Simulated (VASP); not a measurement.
In NbC (rock salt type) the Nb atom of the primitive cell, with all its periodic images, is moved by 0.06 Å along [111].

```yaml
crystal:
  lattice:
    - [0.00000, 2.24500, 2.24500]
    - [2.24500, 0.00000, 2.24500]
    - [2.24500, 2.24500, 0.00000]
  atoms:
    - { symbol: Nb, position: [0.00772, 0.00772, 0.00772] }
    - { symbol: C, position: [0.50000, 0.50000, 0.50000] }
```
Lattice in Å, positions in fractions of it.

Theory: PBE, plane waves, standard recommended PAW potentials in VASP 6.6.1.

Cutoff 1300 eV; orbitals from an earlier step on the same cell; potentials Nb_sv C; PREC = Normal; k-mesh 4×4×4 Γ-centred; Fermi–Dirac smearing of 0.1 eV; no spin polarisation.

Q: What force results?

A: The force on it along the displacement is -0.3469 eV/Å, a force constant of 5.78 eV/Å².

| atom | Fx (eV/Å) | Fy (eV/Å) | Fz (eV/Å) |
| --- | --- | --- | --- |
| Nb1 | -0.2003 | -0.2003 | -0.2003 |
| C2 | 0.2003 | 0.2003 | 0.2003 |

The k-mesh is coarse, so these values belong to this mesh and can lie far from the converged ones.

The VASP run behind this (2 atoms in its input) took 14 s of wall time on one MPI rank (processor not recorded). The command was `vasp_std`. The host was shared with other jobs.
